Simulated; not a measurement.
**Sr2TaCrO6: a trial structure relaxed**

Aim: relax Sr2TaCrO6 from this start, K2NaCrF6 type (Fm-3m, No. 225), and see where it ends.

Method: DFT PBE, scalar-relativistic, plane waves, PAW.

## (1) The system as given

It takes space group Fm-3m (No. 225, cubic). The conventional cell has a = 7.761 Å, b = 7.761 Å, c = 7.761 Å, α = 90.00°, β = 90.00°, γ = 90.00°. Sr (site symmetry -43m) is surrounded by 12 O at 2.75 Å. Ta (site symmetry m-3m) has 6 O at 2.10 Å in its first shell of neighbours. Cr (site symmetry m-3m) has 6 O at 1.78 Å in its first shell of neighbours. O (site symmetry 4mm) has 1 Cr at 1.78 Å and 1 Ta at 2.10 Å in its first shell of neighbours.

Coordinates:

```cif
data_structure
_symmetry_space_group_name_H-M 'P 1'
_symmetry_Int_Tables_number 1
_cell_length_a 5.4881
_cell_length_b 5.4881
_cell_length_c 5.4881
_cell_angle_alpha 60.000
_cell_angle_beta 60.000
_cell_angle_gamma 60.000
_cell_volume 116.88
loop_
_atom_site_label
_atom_site_type_symbol
_atom_site_fract_x
_atom_site_fract_y
_atom_site_fract_z
_atom_site_occupancy
Sr1 Sr 0.25000 0.25000 0.25000 1
Sr2 Sr 0.75000 0.75000 0.75000 1
Ta1 Ta 0.50000 0.50000 0.50000 1
Cr1 Cr 0.00000 0.00000 0.00000 1
O1 O 0.77070 0.22930 0.22930 1
O2 O 0.22930 0.77070 0.22930 1
O3 O 0.22930 0.77070 0.77070 1
O4 O 0.77070 0.22930 0.77070 1
O5 O 0.22930 0.22930 0.77070 1
O6 O 0.77070 0.77070 0.22930 1
```

This is candidate A: K2NaCrF6 type (Fm-3m, No. 225).

## (2) Probe: one point at the start (candidate A)

Input file input.yaml:

```yaml
crystal:
  lattice:
    - [0.0, 3.8806580924, 3.8806580924]
    - [3.8806580924, 0.0, 3.8806580924]
    - [3.8806580924, 3.8806580924, 0.0]
  atoms:
    - { symbol: Sr, position: [0.25, 0.25, 0.25] }
    - { symbol: Sr, position: [0.75, 0.75, 0.75] }
    - { symbol: Ta, position: [0.5, 0.5, 0.5] }
    - { symbol: Cr, position: [0.0, 0.0, 0.0], spin: 3.0 }
    - { symbol: O, position: [0.7707, 0.2293, 0.2293] }
    - { symbol: O, position: [0.2293, 0.7707, 0.2293] }
    - { symbol: O, position: [0.2293, 0.7707, 0.7707] }
    - { symbol: O, position: [0.7707, 0.2293, 0.7707] }
    - { symbol: O, position: [0.2293, 0.2293, 0.7707] }
    - { symbol: O, position: [0.7707, 0.7707, 0.2293] }
basis:
  ecutwfc: 420
kpoints:
  mp_grid: { grid: [4, 4, 4] }
hamiltonian:
  xc: pbe
scf:
  occupations: { method: gaussian, width: 0.1 }
  lower_state_search: "off"
output:
  forces: true
  stress: true
  eigenvalues: true
  populations: true
magnetization:
  spin_polarized: true
```

Command:

```
dft run input.yaml --threads 1 --pin off --max-ram 2560MiB --backend cpu --events-out ev --progress --plain --runs-dir out
```

Output (excerpt; [...] marks lines left out):

```text
[...]
SCF converged after 14 iterations
Magnetization: 2.5524 μB (42.7762 up, 40.2238 down)
Absolute magnetization: 2.6290 μB (∫|ρ↑−ρ↓|, with the PAW one-centre terms)
Spin contamination: 0.0364 ħ² per cell (⟨S²⟩ above its minimum at these occupations)
[...]
Free energy (F): -23813.231217 eV
[...]
E sigma→0 (E₀):  -23813.224409 eV
Entropy (-TS):   -0.013615 eV (-1.361 meV/atom)
Fermi energy:    13.856798 eV
[...]
--- Forces (eV/Å), atoms counted from 1 ---
  atom   1  Sr     0.00000000     0.00000000     0.00000000
  atom   2  Sr     0.00000000     0.00000000    -0.00000000
  atom   3  Ta     0.00000000    -0.00000000     0.00000000
[...]
  atom   8  O      0.00000000    -6.01101878     0.00000000
[...]
--- Stress (GPa, compression-positive) ---
       12.938071       0.000000      -0.000000
       -0.000000      12.938071      -0.000000
       -0.000000       0.000000      12.938071
  P = ⅓ Tr σ = 12.9381 GPa (129.381 kbar)
--- Band table (eV; the first three rows and the last of 16) ---
[...]
--- Löwdin populations: 10 sites ---
  site symbol       q [e]    m [muB]
     0     Sr      8.2611     0.0169
     1     Sr      8.2611     0.0169
     2     Ta     11.7667     0.2314
     3     Cr     12.9091     1.9776
     4      O      6.8452     0.0365
     5      O      6.8452     0.0365
     6      O      6.8452     0.0365
     7      O      6.8452     0.0365
     8      O      6.8452     0.0365
     9      O      6.8452     0.0365
  spilling = 0.008802 (of n_electrons = 83.000000)
```

Run time: 14 s. Hardware: 1 thread of Arm Neoverse V1, shared host; peak memory 0.45 GiB.

Per atom:

```
atom  moment in the atom's sphere (μB)  Löwdin electrons
 Sr1                              0.01              8.26
 Sr2                              0.01              8.26
 Ta3                              0.08             11.77
 Cr4                              1.64             12.91
  O5                              0.02              6.85
  O6                              0.02              6.85
  O7                              0.02              6.85
  O8                              0.02              6.85
  O9                              0.02              6.85
 O10                              0.02              6.85
```

The Löwdin counts miss 0.73 of the 83 electrons, which the atomic orbitals do not span, so they are no charges.

Read-out: pressure 12.9 GPa, largest force 6.01 eV/Å, gap on this mesh none (metal). With stress or forces this large, a rough relaxation on a coarse mesh goes ahead of the careful one.

(Part 1 of 3 ends here.)
